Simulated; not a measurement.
# CsCl-type LuSe

Method: PBE, scalar-relativistic; no spin polarisation; PAW, 420 eV, 10×10×10 k-mesh, Gaussian smearing of 0.05 eV. The datasets are the program's generated set soft_2.

```
CELL_PARAMETERS angstrom
3.48933 0.00000 0.00000
0.00000 3.48933 0.00000
0.00000 0.00000 3.48933
ATOMIC_POSITIONS crystal
Lu 0.00000 0.00000 0.00000
Se 0.50000 0.50000 0.50000
```

This is a trial structure; measured cells of the compound in the Crystallography Open Database are in space group Fm-3m (rock salt).

The geometry was relaxed with PBE and stays fixed; the gap of the first row includes a band path, the others are on their meshes. A negative pressure means that the level wants a smaller cell.

```json
{"level": "PBE", "k-mesh": "10×10×10", "gap (eV)": "metal", "P (GPa)": "-0.1", "f electrons (Löwdin)": "13.99", "rough cost (core-min)": "–"}
```

One more run on this cell gave a gap of zero (metallic), a pressure of -4.2 GPa. Which level was it?
A. PBE with spin–orbit coupling (10×10×10)
B. r²SCAN (10×10×10, 500 eV)
C. LDA (10×10×10)
D. PBEsol (10×10×10)

D.

One more run on this cell gave a gap of zero (metallic), a pressure of -7.0 GPa. Which level was it?
A. LDA (10×10×10)
B. PBE with spin–orbit coupling (10×10×10)
C. r²SCAN (10×10×10, 500 eV)
D. PBEsol (10×10×10)

A.

The levels offered and not asked for:
| level | k-mesh | gap (eV) | P (GPa) | f electrons (Löwdin) | rough cost (core-min) |
| --- | --- | --- | --- | --- | --- |
| PBE with spin–orbit coupling | 10×10×10 | metal | -0.2 | 13.99 | 0.9 |
| r²SCAN | 10×10×10, 500 eV | metal | -1.5 | 13.99 | 0.27 |

**Reading the ladder.**

To first order a pressure P at this geometry moves the equilibrium volume by ΔV/V ≈ P/B0, with B0 = 83 GPa from PBE's equation of state: r²SCAN −1.53/82.6 = −1.9 %, about 20.8 Å³/atom; PBEsol −4.19/82.6 = −5.1 %, about 20.2 Å³/atom; LDA −6.99/82.6 = −8.5 %, about 19.4 Å³/atom (from 21.24). These are estimates, not relaxations, and those over 6 % overshoot where the cell shrinks, since it stiffens.

The pressures rise from LDA over PBEsol to PBE. The gradient terms favour an uneven density and so weaken the binding; PBEsol's are smaller than PBE's, and LDA has none.

The cell is a metal with an odd number of electrons, and spin polarisation wasn't tried.

Pressures are a third of the stress tensor's trace; costs are rough, on shared cores (Arm Neoverse V1).
